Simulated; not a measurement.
This Cr2B structure is the end of a relaxation. The cell was found from a structure generator's guess, not taken from experiment.

Method: DFT PBE, scalar-relativistic, plane waves, PAW. Cutoff 420 eV, Γ-centred mesh, Gaussian smearing, no spin polarisation.

```
Cr B
1.0
     5.84397    0.00000    0.00000
     0.00000    5.84397    0.00000
     0.00000    0.00000    3.07387
Cr B
4 2
Direct
  0.85911 0.50000 0.50000
  0.14089 0.50000 0.50000
  0.50000 0.85911 0.00000
  0.50000 0.14089 0.00000
  0.50000 0.50000 0.50000
  0.50000 0.50000 0.00000
```

The zero of energy is the elements' standard structures at the same level; no fitted shifts are applied.

(1) Find its symmetry and describe it.

(2) What is its formation energy per atom?

(3) Is it a metal?

Results:

(1) P4_2/mmc (No. 131). Conventional cell: a = 5.844 Å, c = 3.074 Å. Cr is surrounded by 1 Cr at 1.65 Å, 1 B at 2.10 Å and 2 B at 2.60 Å; B has 2 B at 1.54 Å and 2 Cr at 2.10 Å.

(2) +1.41 eV/atom. The separate elements lie lower, so it is unstable against them.

(3) Yes, bands cross the Fermi level on the 6×6×12 mesh.

The last run used a 6×6×12 mesh (in the run's order of axes) for its 6-atom cell and Gaussian smearing of 0.10 eV. Trial moments died out on the coarse mesh, so the last step has no spin; another magnetic start might hold. A structure relaxed within its symmetry needn't be a true minimum.

Wall-clock times with 6 atoms in the input, where recorded: PBE single point, 9.6 s; PBE cell relaxation (3 runs), 11 s to 2.6 min each. They ran on 4 threads of Intel Xeon at 2.7 GHz. Launch command: `dft run input.yaml --threads 4 --pin off --max-ram 8192MiB --backend cpu --events-out ev --progress --plain --runs-dir out`. This isn't a like-for-like benchmark. The hosts were shared with other jobs. The program was a development build.
